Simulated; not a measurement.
An input:

```yaml
crystal:
  lattice:
    - [-1.4577711837, 1.4577711837, 1.4577711837]
    - [1.4577711837, -1.4577711837, 1.4577711837]
    - [1.4577711837, 1.4577711837, -1.4577711837]
  atoms:
    - { symbol: Co, position: [0.0, 0.0, 0.0] }
hamiltonian:
  xc: blyp
  pseudopotentials:
    kind: paw
    paw:
      Co: "pseudopotentials/Co.paw"
basis:
  ecutwfc: 420
  fft_grid_basis: typed
kpoints:
  mp_grid: { grid: [18, 18, 18], shift: [0, 0, 0] }
magnetization:
  spin_polarized: false
scf:
  occupations: { method: fermi_dirac, width: 0.1 }
  lower_state_search: "off"
output:
  stress: true
  write_density: true
  write_potential: true
  elf: true
  volumetric_format: npy
```

Output

```
Engine: dft, aarch64-unknown-linux-gnu
Pseudopotentials: kind: paw
Pseudopotential: Co, paw, valence charge 17, recommended cutoff 420 eV (normal) 
Functional definition: BLYP
  parameter beta = 0.0042
  parameter a = 0.04918
  parameter b = 0.132
  parameter c = 0.2533
  parameter d = 0.349
  exchange = b88_x(beta = beta)
  correlation = lyp_c(a = a, b = b, c = c, d = d)
Crystal: 1 atoms, lattice volume = 12.392 Å³
Basis set: ecut = 420 eV, 225 PW (Γ), exchange–correlation on 36×36×36 points (8 copies of the dense FFT grid, shifted against one another)
Bands: 13, of which v1, the nominal top of the filled ones, is band 9 counted from 1 (8 counted from 0)
Symmetry: 48 space group operations
Space group: Im-3m (ITA 229), of the structure as read, at distance tolerance 2.3e-5 Å
k-points: 195 of 5832
Non-local potential: Co, projectors of the file, l = 0: 3, l = 1: 2, l = 2: 3, l = 3: 1
PAW form: soft (Blöchl's): semilocal exchange-correlation on the pseudo side does not see the compensation charge
PAW frozen core: Co, regenerated for the run's functional, and the local potential with it (the file was generated under x = pbe(κ = 0.804, μ = 0.2195149727645171), c = pbe(β = 0.06672455060314922))
PAW one-centre angular grid: Co, 590 points (default); XC on 64 Gauss nodes
Initial density: superposition of atomic densities (neutral atoms: chi_scale 0, normalization atom), corrected by the library's trained network
Initial wavefunctions: pseudopotential atomic-orbital guess
Functional: x = b88, c = lyp
SCF iter   1: F=—  HF=-5133.813951 eV  |F-HF|=—  |Δ(HF+E_count)|=         —  Δρ=3.33e-2  dr2=8.98e-2  ethr=1.77e-3  ⟨swp⟩=5.3  Hψ=12929  notcnv=0
SCF iter   2: F=—  HF=-5133.799824 eV  |F-HF|=—  |Δ(HF+E_count)|=   1.41e-2  Δρ=6.67e-3  dr2=4.43e-3  ethr=5.28e-4  ⟨swp⟩=2.0  Hψ=4793  notcnv=0
SCF iter   3: F=—  HF=-5133.799664 eV  |F-HF|=—  |Δ(HF+E_count)|=   1.60e-4  Δρ=1.66e-3  dr2=2.61e-4  ethr=2.60e-5  ⟨swp⟩=1.0  Hψ=2535  notcnv=0
SCF iter   4: F=—  HF=-5133.799727 eV  |F-HF|=—  |Δ(HF+E_count)|=   6.25e-5  Δρ=9.96e-5  dr2=3.91e-7  ethr=1.53e-6  ⟨swp⟩=1.9  Hψ=3082  notcnv=0
SCF iter   5: F=—  HF=-5133.799730 eV  |F-HF|=—  |Δ(HF+E_count)|=   3.20e-6  Δρ=2.23e-5  dr2=3.11e-8  ethr=2.30e-9  ⟨swp⟩=2.0  Hψ=4261  notcnv=0
SCF iter   6: F=-5133.799730 eV  HF=-5133.799730 eV  |F-HF|=2.73e-11  |Δ(HF+E_count)|=   4.17e-9  Δρ=1.52e-6  dr2=9.49e-11  ethr=1.83e-10  ⟨swp⟩=5.2  Hψ=13395  notcnv=0
SCF 1 converged in 6 iterations: F = -5133.799730 eV  dr2 = 9.49e-11
SCF converged after 6 iterations
Free energy (F): -5133.799730 eV
Harris-Foulkes:  -5133.799730 eV  (|F-HF|=2.73e-11)
Internal energy: -5133.667921 eV  (E = F + TS)
E sigma→0 (E₀):  -5133.733825 eV
Entropy (-TS):   -0.131809 eV (-131.809 meV/atom)
Fermi energy:    16.086038 eV
--- Per-component energies (eV) ---
  E_band       = -278.259986
  E_kinetic    = 451.403978
  E_local      = -3026.190356  (includes V_loc(G=0)·N_el)
  E_nonlocal   = 454.755693
  E_hartree    = 1265.973063
  E_xc         = -156.101177
  E_vxc        = -200.666051  (∫ρ·V_xc dr)
  E_paw        = -1526.287494  (= ΣΔE_a)
  E_vpaw       = -489.510066  (= ΣTr[D̂ρ^β])
  E_aug_tail   = 0.000056  (compensation charges beyond the density's cutoff)
  E_ewald      = -2597.228774
  E_core_change = 0.007090  (= ΣΔE_core)
  E_smearing   = -0.131809  (= −TS)
  E_closure    = 0.000000  (closes the sum)
  Σ components = -5133.799730   (vs F -5133.799730, Δ=0.00e0)
--- Stress (GPa, compression-positive) ---
      -17.638299       0.000000       0.000000
        0.000000     -17.638299       0.000000
       -0.000000       0.000000     -17.638299
  P = ⅓ Tr σ = -17.6383 GPa (-176.383 kbar)
--- Band table (eV; the first three rows and the last of 195) ---
  k-point 0: bands = ["-78.3713", "-41.6279", "-41.6279", "-41.6279", "8.2269", "14.6112", "14.6112", "14.6112", "15.8577", "15.8577", "40.7204", "40.7204", "40.7204"]
  k-point 1: bands = ["-78.3703", "-41.6344", "-41.6302", "-41.6278", "8.3452", "14.5829", "14.6092", "14.6673", "15.8289", "15.8598", "39.7519", "40.5041", "40.5619"]
  k-point 2: bands = ["-78.3673", "-41.6532", "-41.6367", "-41.6278", "8.6949", "14.5022", "14.5968", "14.8317", "15.7586", "15.8668", "37.5297", "39.6992", "40.1858"]
  k-point 194: bands = ["-78.3100", "-41.7867", "-41.7867", "-41.7867", "12.7174", "12.7174", "16.5872", "16.5872", "16.5872", "25.3207", "25.3207", "25.3207", "31.2190"]
```

Run time: the BLYP equation of state behind this took 1.5 s of wall time on 2 threads (processor not recorded). The program was a development build.
